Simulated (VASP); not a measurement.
**PbS (strained rocksalt), PBE single-point calculation: the unnamed code's output and VASP's**

```cif
data_structure
_symmetry_space_group_name_H-M 'P 1'
_symmetry_Int_Tables_number 1
_cell_length_a 4.1631
_cell_length_b 4.1631
_cell_length_c 4.0556
_cell_angle_alpha 60.851
_cell_angle_beta 60.851
_cell_angle_gamma 58.299
_cell_volume 49.64
loop_
_atom_site_label
_atom_site_type_symbol
_atom_site_fract_x
_atom_site_fract_y
_atom_site_fract_z
_atom_site_occupancy
Pb1 Pb 0.00000 0.00000 0.00000 1
S1 S 0.50000 0.50000 0.50000 1
```

The unnamed code printed

```
SCF 1 converged in 6 iterations: F = -12809.454801 eV  dr2 = 1.78e-10
  greatest PAW one-centre occupation: 0.982 electrons in one spin orbital (limit 2), on the Pb atom at site 0 (counted from 0), in its partial waves of l = 2
NSCF: frozen V_eff on 7 k-points
SCF converged after 6 iterations
Free energy (F): -12809.454801 eV
Harris-Foulkes:  -12809.454801 eV  (|F-HF|=5.09e-11)
Internal energy: -12809.454591 eV  (E = F + TS)
E sigma→0 (E₀):  -12809.454696 eV
Entropy (-TS):   -0.000210 eV (-0.105 meV/atom)
Fermi energy:    9.423481 eV
--- Per-component energies (eV) ---
  E_band       = -42.535182
  E_kinetic    = 395.559540
  E_local      = -1186.829960  (includes V_loc(G=0)·N_el)
  E_nonlocal   = 378.718261
  E_hartree    = 463.598668
  E_xc         = -319.329473
  E_vxc        = -221.571219  (∫ρ·V_xc dr)
  E_paw        = -11003.551833  (= ΣΔE_a)
  E_vpaw       = -335.608813  (= ΣTr[D̂ρ^β])
  E_aug_tail   = 0.000050  (compensation charges beyond the density's cutoff)
  E_ewald      = -1537.619844
  E_smearing   = -0.000210  (= −TS)
  E_closure    = -0.000000  (closes the sum)
  Σ components = -12809.454801   (vs F -12809.454801, Δ=0.00e0)
--- Forces (eV/Å), atoms counted from 1 ---
  atom   1  Pb     0.00000000     0.00000000     0.00000000
  atom   2  S      0.00000000    -0.00000000    -0.00000000
  max |Σ_I F_I| component: 1.03e-29 eV/Å
--- Stress (GPa, compression-positive) ---
        8.664033       0.000000      -0.000000
        0.000000       8.664033      -0.000000
       -0.000000      -0.000000       1.002044
  P = ⅓ Tr σ = 6.1100 GPa (61.100 kbar)
--- Band table (eV; the first three rows and the last of 59) ---
  k-point 0: bands = ["-7.6724", "-7.6650", "-7.6650", "-7.6599", "-7.6343", "-4.8172", "3.3484", "6.6813", "6.6813", "7.0788", "13.8703", "15.0416", "15.0416", "15.6227"]
  k-point 1: bands = ["-7.6751", "-7.6639", "-7.6608", "-7.6523", "-7.6382", "-4.6740", "2.7871", "6.7522", "6.9316", "7.2890", "12.8963", "13.8063", "14.0973", "15.8710"]
  k-point 2: bands = ["-7.6850", "-7.6645", "-7.6630", "-7.6340", "-7.6295", "-4.2733", "1.6577", "6.9485", "7.0512", "8.0234", "11.4141", "12.3805", "12.7148", "16.0575"]
  k-point 58: bands = ["-7.8515", "-7.6868", "-7.6097", "-7.5991", "-7.5991", "-3.1410", "2.2136", "3.6699", "5.5405", "5.5405", "13.0277", "14.6171", "15.3562", "15.3562"]
```

The two codes use different PAW datasets and cutoffs. VASP's cell holds 20 valence electrons and the unnamed code's 20. The unnamed code's stress includes a Pulay correction; VASP's doesn't.

What does VASP give for the same cell and level of theory?

gap between bands v and c 0.09 eV; least direct gap 0.09 eV; pressure 6.0 GPa.

From OUTCAR

```
k-points           NKPTS =     59   k-points in BZ     NKDIM =     59   number of bands    NBANDS=     17

   NELECT =      20.0000    total number of electrons

   dimension x,y,z NGX =    32 NGY =   32 NGZ =   30
   dimension x,y,z NGXF=    64 NGYF=   64 NGZF=   60

  energy-cutoff  :      520.00
  volume of cell :       49.64
      direct lattice vectors                 reciprocal lattice vectors
     0.000000000  2.867743369  3.017876295    -0.174353119  0.174353119  0.165679422
     2.867743369  0.000000000  3.017876295     0.174353119 -0.174353119  0.165679422
     2.867743369  2.867743369  0.000000000     0.174353119  0.174353119 -0.165679422

 k-points in reciprocal lattice and weights: KPOINTS created by Atomic Simulation Env
   0.00000000  0.00000000  0.00000000       0.002
   0.12500000 -0.00000000  0.00000000       0.016
   0.25000000 -0.00000000  0.00000000       0.016
   0.37500000  0.00000000  0.00000000       0.016
   0.50000000 -0.00000000  0.00000000       0.008
   0.12500000  0.12500000  0.00000000       0.004
   0.25000000  0.12500000  0.00000000       0.016
   0.37500000  0.12500000  0.00000000       0.016
   ...

 E-fermi :   6.6613

 k-point     1 :       0.0000    0.0000    0.0000
  band No.  band energies     occupation
      1     -10.4271      2.00000
      2     -10.4192      2.00000
      3     -10.4192      2.00000
      4     -10.4113      2.00000
      5     -10.3851      2.00000
      6      -7.5765      2.00000
      7       0.5790      2.00000
      8       3.9240      2.00000
      9       3.9240      2.00000
     10       4.3200      2.00000
     11      11.1073      0.00000
     12      12.2788      0.00000
     13      12.2788      0.00000
     14      12.8965      0.00000
     15      13.2133      0.00000
     16      13.2133      0.00000
     17      14.7752      0.00000

 k-point     2 :       0.1250   -0.0000    0.0000
  band No.  band energies     occupation
      1     -10.4295      2.00000
      2     -10.4180      2.00000
      3     -10.4149      2.00000
      4     -10.4041      2.00000
      5     -10.3892      2.00000
      6      -7.4332      2.00000
      7       0.0191      2.00000
      8       3.9949      2.00000
      9       4.1735      2.00000
     10       4.5294      2.00000
     11      10.1371      0.00000
     12      11.0504      0.00000
     13      11.3421      0.00000
     14      13.1278      0.00000
     15      13.4331      0.00000
     16      13.5803      0.00000
     17      15.7973      0.00000

 k-point     3 :       0.2500   -0.0000    0.0000
  band No.  band energies     occupation
      1     -10.4392      2.00000
      2     -10.4169      2.00000
      3     -10.4168      2.00000
      4     -10.3865      2.00000
      5     -10.3818      2.00000
      6      -7.0323      2.00000
      7      -1.1091      2.00000
      8       4.1910      2.00000
      9       4.2929      2.00000
     10       5.2620      2.00000
     11       8.6544      0.00000
     12       9.6246      0.00000
     13       9.9610      0.00000
     14      13.3101      0.00000
     15      14.3614      0.00000
     16      14.3831      0.00000
     17      17.8154      0.00000

 k-point     4 :       0.3750    0.0000    0.0000
  band No.  band energies     occupation
      1     -10.4497      2.00000
      2     -10.4298      2.00000
      3     -10.4166      2.00000
      4     -10.3728      2.00000
      5     -10.3583      2.00000
      6      -6.5028      2.00000
      7      -2.1872      2.00000
      8       4.3802      2.00000
      9       4.4386      2.00000
     10       5.9788      2.00000
     11       7.4895      0.00000
     12       8.6059      0.00000
     13       8.9117      0.00000
     14      14.2148      0.00000
     15      15.5416      0.00000
     16      15.6883      0.00000
     17      18.4361      0.00000

 k-point     5 :       0.5000   -0.0000    0.0000
  band No.  band energies     occupation
      1     -10.4541      2.00000
      2     -10.4358      2.00000
      3     -10.4167      2.00000
      4     -10.3664      2.00000
      5     -10.3485      2.00000
      6      -6.2106      2.00000
      7      -2.6773      2.00000
      8       4.4232      2.00000
      9       4.5647      2.00000
     10       6.6147      1.82309
     11       6.7080      0.17691
     12       8.2200      0.00000
     13       8.5082      0.00000
     14      15.2046      0.00000
     15      16.3922      0.00000
     16      16.6240      0.00000
     17      17.2321      0.00000

 ...

  Total        2.6621639      2.6621639      0.2860382      0.0000000      0.0000000     -0.0000000
  in kB       85.9277372     85.9277372      9.2325700      0.0000000      0.0000000     -0.0000000
  external PRESSURE =      60.3626814 kB  Pullay stress =       0.0000000 kB

 POSITION                                       TOTAL-FORCE (eV/Angst)
 -----------------------------------------------------------------------------------
      0.00000      0.00000      0.00000         0.000000      0.000000      0.000000
      2.86774      2.86774      3.01788        -0.000000     -0.000000     -0.000000
 -----------------------------------------------------------------------------------
    total drift:                                0.000000     -0.000000     -0.000000

  FREE ENERGIE OF THE ION-ELECTRON SYSTEM (eV)
  ---------------------------------------------------
  free  energy   TOTEN  =        -8.6531917915 eV

  energy  without entropy=       -8.6530049521  energy(sigma->0) =       -8.65309837
```

Cost: the PBE single point behind this (2 atoms in its input) took 44 s of wall time on one MPI rank of Intel Xeon Platinum 8488C. The command was `mpirun -np 1 vasp_std`. The host was shared with other jobs.
